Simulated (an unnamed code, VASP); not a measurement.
**Cross-check of Si27SbC26 (Sb_C) between VASP and the unnamed code**

One calculation is typed for both programs; each brings its own data sets. How far apart do they land? The cell is taken from a series of runs on this material, whose earlier steps may have relaxed, scaled, displaced or heated it; both programs get it as it stands.

Main program and level: unnamed code; plane waves, with VASP 6.6.1 beside it; r2SCAN.

## Step 1: Starting point

The cell holds 54 atoms: 27 Si, 26 C and 1 Sb. Cell: a = 9.242 Å, b = 9.242 Å, c = 9.242 Å, α = 60.0°, β = 60.0°, γ = 60.0°. It derives from SiC (SiC (F-43m)). Nearest the centre at fractional (0.417, 0.417, 0.417): Sb54 at 0.04 Å, Si17 at 2.28 Å, Si15 at 2.28 Å, Si23 at 2.28 Å, Si14 at 2.34 Å, C43 at 3.14 Å, C35 at 3.14 Å, C41 at 3.14 Å.

Coordinates:

```
Si C Sb
1.0
     0.00000    6.53484    6.53484
     6.53484    0.00000    6.53484
     6.53484    6.53484    0.00000
Si C Sb
27 26 1
Direct
  0.00005 0.99928 0.99976
  0.99995 0.99915 0.33366
  0.99985 0.99908 0.66670
  0.99993 0.33318 0.99967
  0.00154 0.33205 0.33252
  0.99901 0.33237 0.66729
  0.99985 0.66623 0.99953
  0.99903 0.66681 0.33284
  0.99933 0.66667 0.66716
  0.33394 0.99919 0.99963
  0.33280 0.00079 0.33252
  0.33313 0.99826 0.66728
  0.33279 0.33207 0.00123
  0.31370 0.31294 0.31340
  0.31610 0.31534 0.71894
  0.33313 0.66681 0.99871
  0.31611 0.71840 0.31585
  0.33355 0.66637 0.66684
  0.66701 0.99909 0.99952
  0.66758 0.99826 0.33283
  0.66744 0.99858 0.66714
  0.66757 0.33238 0.99872
  0.71918 0.31536 0.31582
  0.66713 0.33280 0.66683
  0.66744 0.66667 0.99902
  0.66714 0.66637 0.33326
  0.66659 0.66584 0.66631
  0.08336 0.08261 0.08309
  0.08269 0.08194 0.41785
  0.08350 0.08274 0.74976
  0.08269 0.41738 0.08242
  0.07451 0.41773 0.41820
  0.07603 0.41692 0.75570
  0.08350 0.74928 0.08321
  0.07606 0.75519 0.41741
  0.08364 0.74929 0.74975
  0.41814 0.08195 0.08239
  0.41848 0.07377 0.41820
  0.41767 0.07531 0.75567
  0.41848 0.41773 0.07422
  0.41765 0.41690 0.75570
  0.41767 0.75521 0.07576
  0.41764 0.75525 0.41735
  0.41633 0.74962 0.75009
  0.75004 0.08275 0.08320
  0.75598 0.07529 0.41739
  0.75006 0.08288 0.74973
  0.75597 0.41691 0.07576
  0.75601 0.41688 0.41735
  0.75037 0.41557 0.75008
  0.75005 0.74928 0.08333
  0.75038 0.74962 0.41604
  0.75010 0.74934 0.74979
  0.41540 0.41462 0.41514
```

## Step 2: unnamed code: single point, r2SCAN

The unnamed code runs on its default PAW (the set named soft_2) files.

With cell and atoms fixed, the geometry can't cause a difference; cores, projectors, grids and the points listed under the comparison can.

The input, input.yaml:

```yaml
crystal:
  checkpoint: "../qm1.relax.run"
  host: checkpoint
basis:
  ecutwfc: 500
  xc_grid: 2
hamiltonian:
  xc: r2scan
kpoints:
  mp_grid: { grid: [2, 2, 2], shift: [0.5, 0.5, 0.5] }
scf:
  occupations: { method: fixed }
  max_iter: 80
output:
  forces: true
  eigenvalues: true
  charged_corrections: { defect_position: [0.416667, 0.416667, 0.416667] }
checkpoint:
  read: "../qm1.relax.run"
  write: "../qm1.point_neutral.run"
  compress: false
  write_wavefunctions: false
  write_every: 100000
magnetization:
  spin_polarized: true
  initial_magnetization: 1
  spin_locking: { lock_magnetization: hard }
```

Started as:

```console
> dft run input.yaml --threads 4 --pin off --max-ram 7536MiB --backend cpu --events-out ev --progress --plain --runs-dir out
```

Numbers of over 12 decimals in the logs are rounded to 6 here.

What it wrote:

```text
Warning: This run holds its total moment fixed (magnetization.spin_locking.lock_magnetization: hard) and mixes its density by anderson or broyden (scf.mixing.algorithm, typed or taken by auto). Slabs with a fixed moment have converged under broyden above another state at the same moment, at the default mixing steps and at smaller ones, and under scf.lower_state_search: standard, light or off a state that such a mixer [...]
checkpoint.read: the saved state was converged at a total charge of -1 e, and this run's is 0 e: a saved density that it takes is scaled to its electron count
crystal.checkpoint: the structure is that of <dir>, a `relax` run, at its step 7: its result, under r2scan at a charge of -1 e; 54 atoms read, 0 with a starting moment; this deck's charge is 0 e; crystal.structure_sha256 for this input is
Engine: dft, aarch64-unknown-linux-gnu
Pseudopotentials: kind: paw
Pseudopotential: Si, paw, valence charge 4, recommended cutoff 500 eV (meta_gga), Si.paw
Pseudopotential: C, paw, valence charge 4, recommended cutoff 500 eV (meta_gga), C.paw
Pseudopotential: Sb, paw, valence charge 15, recommended cutoff 500 eV (meta_gga), Sb.paw
Functional definition: r2SCAN
  parameter k0 = 0.174
  parameter k1 = 0.065
  parameter a1 = 4.9479
  exchange = r2scan_x(k0 = k0, k1 = k1, a1 = a1)
  correlation = r2scan_c
Crystal: 54 atoms, lattice volume = 558.130 Å³
Basis set: ecut = 500 eV, 14163 PW (Γ), exchange–correlation on 144×144×144 points (8 copies of the dense FFT grid, shifted against one another)
Bands: 168, of which v1, the nominal top of the filled ones, is band 114 counted from 1 (113 counted from 0)
Symmetry: 1 space group operations
Space group: P1 (ITA 1), of the structure as read, at distance tolerance 8.2e-5 Å
Magnetic group: BNS 1.1 (UNI 1), of the structure as read, at distance tolerance 8.2e-5 Å
k-points: 4 of 8 (time reversal used)
Non-local potential: Si, projectors of the file, l = 0: 2, l = 1: 2, l = 2: 2
Non-local potential: C, projectors of the file, l = 0: 2, l = 1: 2, l = 2: 1
Non-local potential: Sb, projectors of the file, l = 0: 2, l = 1: 2, l = 2: 2, l = 3: 2
PAW form: soft (Blöchl's): semilocal exchange-correlation on the pseudo side does not see the compensation charge
PAW frozen core: Si, regenerated for the run's functional (the file was generated under x = pbe(κ = 0.804, μ = 0.219515), c = pbe(β = 0.066725))
PAW frozen core: C, regenerated for the run's functional (the file was generated under x = pbe(κ = 0.804, μ = 0.219515), c = pbe(β = 0.066725))
PAW frozen core: Sb, regenerated for the run's functional (the file was generated under x = pbe(κ = 0.804, μ = 0.219515), c = pbe(β = 0.066725))
PAW one-centre angular grid: Si, 302 points (default); XC on 160 Gauss nodes
PAW one-centre angular grid: C, 302 points (default); XC on 239 of its mesh's 2573 points in the sphere
PAW one-centre angular grid: Sb, 590 points (default); XC on 160 Gauss nodes
Initial density: read from a saved state, or passed on in memory by an earlier SCF of this step, an earlier step, the calling program or the single point that the run made first
Starting moments: Σ|m| = 1 μB on 54 of 54 sites; this step starts from the density that it was given
Initial wavefunctions: those read from a saved state, or passed on in memory by an earlier step or the calling program
Functional: x = r2scan, c = r2scan; τ floored in thin density (d = 2e-4 eV/Å³)
iter 1 solved again at ethr=1.01e-4 eV; its pass at ethr=3.10e-3 eV (dr2=2.30e-1 eV) is discarded
SCF iter   1: F=—  HF=-30304.842022 eV  |F-HF|=—  |Δ(HF+E_count)|=         —  Δρ=3.12e-3 (↑2.42e-3 ↓3.12e-3)  dr2=2.24e-1  dr2_τ=6.47e-4  dr2_m=9.27e-3  M=1.000 μB ∫|m|=1.000 μB  β_m=0.30  ethr=1.01e-4  ⟨swp⟩=1.0  Hψ=3760  notcnv=0  defer=386
preconditioner: auto → Resta (q_TF=auto, 2.348 Å⁻¹)  ε∞=4.3  [insulator: Δε(μ)=0.385 eV  Ē_g=12.766 eV  n_scr=112 (ndim 8)  ℏωp=23.2 eV  f_vac=0.000  ε∞_Penn≈4.3]
spin=Collinear: Resta preconditioning applied to the charge; magnetization (m = ρ↑ − ρ↓) channel mixes plain (no charge-response kernel on spin).
SCF iter   2: F=—  HF=-30304.807843 eV  |F-HF|=—  |Δ(HF+E_count)|=   3.42e-2  Δρ=2.09e-3 (↑1.46e-3 ↓2.09e-3)  dr2=8.64e-2  dr2_τ=1.71e-4  dr2_m=5.29e-3  M=1.000 μB ∫|m|=1.001 μB  β_m=0.84  ethr=9.85e-5  ⟨swp⟩=2.5  Hψ=1883  notcnv=0  defer=419  κ⁻¹=1.0e0(r=1)
[...]
atom  10  C     -0.14355938    -0.02792108    -0.02960642
  atom  11  Si    -0.03725959     0.04778212    -0.07649695
  atom  12  C      0.03124634     0.06285489    -0.03566776
  atom  13  Si     0.07036853    -0.01772098     0.06384998
  atom  14  C     -0.00477717     0.01948792    -0.00467479
  atom  15  Si    -0.03784895    -0.07894090     0.04665627
  atom  16  C      0.03227628    -0.03827757     0.06149738
  atom  17  Si     0.07993030     0.01766995     0.01954326
  atom  18  C     -0.03061041    -0.00049356    -0.00189336
  atom  19  Si    -0.16016361    -0.02837754    -0.03408558
  atom  20  C      0.12772325    -0.07716864    -0.07762714
  atom  21  Si    -0.06450907     0.26353614    -0.06111871
  atom  22  C     -0.03121080    -0.14273142    -0.02945348
  atom  23  Si     0.04847478    -0.03867228    -0.07834181
  atom  24  C      0.06105064     0.03504689    -0.03823891
  atom  25  Si    -0.06366236    -0.05878258     0.26197394
  atom  26  C     -0.02916554    -0.02892522    -0.14205950
  atom  27  Si     0.27183049     0.27103086     0.27072672
  atom  28  Sb    -0.01158998    -0.01264030    -0.01514284
  atom  29  Si    -0.19232128    -0.19506898     0.19342894
  atom  30  C      0.03735686     0.03706583    -0.09705156
  atom  31  Si     0.05111779    -0.07582440    -0.03698051
  atom  32  C      0.06257487    -0.03659627     0.03205454
  atom  33  Si    -0.19216215     0.18928334    -0.18498547
[...]
atom  47  Si    -0.05326947     0.13841254    -0.05278780
  atom  48  C      0.04569005    -0.08663877     0.04516259
  atom  49  Si     0.02309915     0.01983677     0.08051738
  atom  50  C     -0.00087180    -0.00102795    -0.02959177
  atom  51  Si    -0.05365430    -0.05559946     0.13706689
  atom  52  C      0.04536257     0.04406662    -0.08628490
  atom  53  Si     0.02959474     0.03001462     0.03141110
  atom  54  C     -0.03286332    -0.03358791    -0.03479041
  max |Σ_I F_I| component: 2.42e-3 eV/Å
--- Band table (eV; the first three rows and the last of 8) ---
  k-point 0 ↑: bands = [... 110 lower, 9.9595, 10.5054, 10.5061, 11.9436, 12.4475, 12.4485, 13.0673, 13.3474, ... 50 higher]
  k-point 1 ↑: bands = [... 110 lower, 9.4249, 10.1192, 10.2959, 11.7267, 12.8485, 13.1116, 13.3968, 13.7617, ... 50 higher]
  k-point 2 ↑: bands = [... 110 lower, 9.4248, 10.1192, 10.2961, 11.7267, 12.8490, 13.1106, 13.3966, 13.7616, ... 50 higher]
  k-point 3 ↓: bands = [... 110 lower, 9.4420, 10.1506, 10.3103, 11.9229, 13.0942, 13.2374, 13.5705, 13.8388, ... 50 higher]
```

Wall time 1.7 min (4 threads of Arm Neoverse V1, shared host); peak memory 2.9 GiB.

## Step 3: VASP: single point, r2SCAN

The same cell, functional and mesh now go to VASP, with its own data sets.

Lines of VASP's logs that name or quote its potential files are left out.

The input, INCAR:

```
SYSTEM = Si27SbC26
PREC = Accurate
ENCUT = 580
EDIFF = 1E-06
NELM = 200
ISMEAR = 0
SIGMA = 0.01
LREAL = Auto
ALGO = Normal
METAGGA = R2SCAN
LASPH = .TRUE.
NBANDS = 152
ISPIN = 2
MAGMOM = 0 0 0 0 0.01 0 0 0 0 0 0.01 0 0.01 0.01 0.01 0 0.01 0 0 0 0 0 0.01 0 0 0 0 0.01 0 0 0 0.01 0 0 0 0 0 0.01 0 0.01 0 0 0 0 0 0 0 0 0 0 0 0 0 0
LORBIT = 11
LWAVE = .FALSE.
LCHARG = .FALSE.
ISIF = 2
ISYM = 0
NUPDOWN = 1
GGA_COMPAT = .FALSE.
LMIXTAU = .TRUE.
KPAR = 4
```

The input, POSCAR:

```
Si27SbC26
1.0
    0.0000000000      6.5348422423      6.5348422423
    6.5348422423      0.0000000000      6.5348422423
    6.5348422423      6.5348422423      0.0000000000
Si C Sb
27 26 1
Direct
    0.0000451307      0.9992786430      0.9997600005
    0.9999459711      0.9991514067      0.3336595890
    0.9998510305      0.9990757444      0.6666951528
    0.9999314759      0.3331760476      0.9996657688
    0.0015413628      0.3320456737      0.3325225704
    0.9990089149      0.3323652774      0.6672905426
    0.9998533368      0.6662296439      0.9995258267
    0.9990265077      0.6668102167      0.3328435912
    0.9993295526      0.6666669612      0.6671642248
    0.3339354098      0.9991894446      0.9996326193
    0.3327980891      0.0007889200      0.3325163359
    0.3331327607      0.9982607015      0.6672793294
    0.3327937846      0.3320713366      0.0012320716
    0.3136977607      0.3129432273      0.3134006660
    0.3160952918      0.3153434016      0.7189449100
    0.3331301276      0.6668089713      0.9987138978
    0.3161102538      0.7183969937      0.3158479415
    0.3335501473      0.6663713069      0.6668392819
    0.6670058573      0.9990895547      0.9995186913
    0.6675763187      0.9982632758      0.3328343246
    0.6674365540      0.9985768694      0.6671414377
    0.6675659819      0.3323815602      0.9987160947
    0.7191798101      0.3153631947      0.3158207303
    0.6671280471      0.3327966016      0.6668261904
    0.6674439990      0.6666686027      0.9990229256
    0.6671389450      0.6663712587      0.3332570295
    0.6665931237      0.6658402105      0.6663087621
    0.0833649582      0.0826107102      0.0830863537
    0.0826936873      0.0819396993      0.4178476341
    0.0834969762      0.0827399743      0.7497648375
    0.0826926627      0.4173814118      0.0824159647
    0.0745126798      0.4177277125      0.4181972536
    0.0760325906      0.4169151865      0.7557003939
    0.0835040408      0.7492766354      0.0832123808
    0.0760603305      0.7551893442      0.4174069180
    0.0836406004      0.7492894315      0.7497450309
    0.4181399395      0.0819536775      0.0823939416
    0.4184774273      0.0737665985      0.4181959174
    0.4176748825      0.0753056877      0.7556658058
    0.4184769928      0.4177263794      0.0742214883
    0.4176534450      0.4169010105      0.7557003572
    0.4176726751      0.7552071314      0.0757625496
    0.4176411296      0.7552515224      0.4173539299
    0.4163268343      0.7496200841      0.7500863591
    0.7500387116      0.0827531716      0.0832045243
    0.7559778507      0.0752858116      0.4173903932
    0.7500596889      0.0828818629      0.7497296941
    0.7559730254      0.4169091390      0.0757590097
    0.7560096347      0.4168842209      0.4173537550
    0.7503735214      0.4155749626      0.7500808746
    0.7500506413      0.7492838689      0.0833295076
    0.7503845818      0.7496172207      0.4160432640
    0.7500974400      0.7493378709      0.7497906526
    0.4154021580      0.4146185672      0.4151365336
```

The input, KPOINTS:

```
Points of the shifted mesh
8
Reciprocal
 0.2500000000  0.2500000000  0.2500000000 1
 0.2500000000  0.2500000000  0.7500000000 1
 0.2500000000  0.7500000000  0.2500000000 1
 0.2500000000  0.7500000000  0.7500000000 1
 0.7500000000  0.2500000000  0.2500000000 1
 0.7500000000  0.2500000000  0.7500000000 1
 0.7500000000  0.7500000000  0.2500000000 1
 0.7500000000  0.7500000000  0.7500000000 1
```

PAW data sets: Si, C and Sb (PBE family, release 64).

Started as:

```console
> mpirun -np 8 vasp_std
```

What it wrote:

```text
[banner, memory and clock lines left out]
running    8 mpi-ranks, on    1 nodes
[...]
|                                                                             |
|           W    W    AA    RRRRR   N    N  II  N    N   GGGG   !!!           |
|           W    W   A  A   R    R  NN   N  II  NN   N  G    G  !!!           |
|           W    W  A    A  R    R  N N  N  II  N N  N  G       !!!           |
|           W WW W  AAAAAA  RRRRR   N  N N  II  N  N N  G  GGG   !            |
|           WW  WW  A    A  R   R   N   NN  II  N   NN  G    G                |
|           W    W  A    A  R    R  N    N  II  N    N   GGGG   !!!           |
|                                                                             |
|     For optimal performance we recommend to set                             |
|       NCORE = 2 up to number-of-cores-per-socket                            |
|     NCORE specifies how many cores store one orbital (NPAR=cpu/NCORE).      |
|     This setting can greatly improve the performance of VASP for DFT.       |
[...]
|                                                                             |
|     You enforced a specific xc type in the INCAR file but a different       |
|     [... a line on the potential file left out ...]
|     I HOPE YOU KNOW WHAT YOU ARE DOING!                                     |
|                                                                             |

 LDA part: xc-table for (None), standard interpolation
 POSCAR, INCAR and KPOINTS ok, starting setup
[...]
entering main loop
       N       E                     dE             d eps       ncg     rms          rms(c)
DAV:   1     0.603084305684E+03    0.60308E+03   -0.10793E+05  4864   0.145E+03
DAV:   2    -0.524117878737E+03   -0.11272E+04   -0.10632E+04  5896   0.247E+02
DAV:   3    -0.606667034894E+03   -0.82549E+02   -0.81511E+02  5976   0.628E+01
DAV:   4    -0.608688214445E+03   -0.20212E+01   -0.20129E+01  5976   0.107E+01
[...]
DAV:  20    -0.528860582173E+03   -0.15040E-04   -0.33397E-06  4480   0.616E-03    0.272E-02
DAV:  21    -0.528860583477E+03   -0.13040E-05   -0.19656E-06  3584   0.375E-03    0.122E-02
DAV:  22    -0.528860584070E+03   -0.59266E-06   -0.73374E-07  3152   0.228E-03
   1 F= -.52886058E+03 E0= -.52886058E+03  d E =-.347130E-13  mag=     1.0000
```

Parts of OUTCAR (step 3):

```text
  FREE ENERGIE OF THE ION-ELECTRON SYSTEM (eV)
  ---------------------------------------------------
  free  energy   TOTEN  =      -528.8605840701 eV

  energy  without entropy=     -528.8605840701  energy(sigma->0) =     -528.86058407

 magnetization (x)
# of ion       s       p       d       tot
------------------------------------------
    1        0.000   0.004   0.000   0.005
    2        0.001   0.004   0.000   0.005
    3        0.001   0.004   0.000   0.005
    4        0.001   0.004   0.000   0.005
    5        0.001   0.005   0.000   0.006
    6        0.000   0.004   0.000   0.004
    7        0.001   0.004   0.000   0.005
    8        0.000   0.004   0.000   0.004
    9        0.001   0.003   0.000   0.004
   10        0.001   0.004   0.000   0.005
   11        0.001   0.005   0.000   0.006
   12        0.000   0.004   0.000   0.004
   13        0.001   0.005   0.000   0.006
[...]
--------------------------------------------------
tot          0.102   0.119   0.001   0.222
```

The run ends at a pressure of 9.00 GPa, with forces up to 0.37 eV/Å.

## Step 4: Side by side

Known differences besides the potentials themselves: VASP starts from the moments at which the unnamed code ended; VASP keeps PBE cores, the unnamed code makes them for the functional; fixed occupations in the unnamed code, narrow Gaussian smearing in VASP; the data sets hold 227 valence electrons in the unnamed code (on its default PAW (the set named soft_2) files) and 217 in VASP; the cutoff is 500 eV in the unnamed code and 580 eV in VASP (PREC = Accurate, projectors in real space). Total energies have different zeros and are not compared.

Compared:

| quantity | unnamed code | VASP | difference |
| --- | --- | --- | --- |
| total moment, fixed by the input (μB) | 1.00 | 1.00 | 0.00 |

Forces on 7 of the 54 atoms, those with the largest forces and the largest differences (eV/Å; atoms numbered as in POSCAR):

```
atom        unnamed x, y, z           VASP x, y, z
 Si5  0.263, -0.063, -0.062  0.270, -0.063, -0.061
Si11  -0.065, 0.264, -0.061  -0.063, 0.269, -0.060
Si13  -0.064, -0.059, 0.262  -0.063, -0.058, 0.269
Si14    0.272, 0.271, 0.271    0.217, 0.214, 0.215
Si15  -0.192, -0.195, 0.193  -0.130, -0.133, 0.136
Si17  -0.192, 0.189, -0.185  -0.130, 0.131, -0.122
Si23  0.189, -0.188, -0.191  0.131, -0.126, -0.129
```

The forces differ by 16 meV/Å r.m.s., which is 19.9 % of the r.m.s. force of 0.082 eV/Å (both taken over all components).

## Step 5: What came out

| Item | Value |
| --- | --- |
| r.m.s. force difference (single point, r2SCAN) | 16 meV/Å |

In words: The r.m.s. force difference is 16 meV/Å (single point, r2SCAN), beyond the 12 meV/Å picked in this series as the mark of a large difference. The data sets hold unlike numbers of valence electrons (227 in the unnamed code and 217 in VASP), so part of the differences may come from the potentials. The single point, r2SCAN pair compares unlike magnetic states, so its differences don't measure the programs. What causes the difference of the single point, r2SCAN pair stays open here. How closely two codes agree says nothing of how well the functional describes the real material.

[Lines on the potential files, build, host, timing and source positions are cut from VASP's logs without a mark.]

[Logs are printed without paths, hosts, clocks, repeated set-up lines and the standing remarks that a program may print on its own settings, such as how far it seeks lower states.]

[Hosts, paths, dates, database ids (printed as entryN), source tags and the programs' standing remarks are cut or masked in the printed files.]

[VASP runs that did not converge can be left out without a line of their own.]
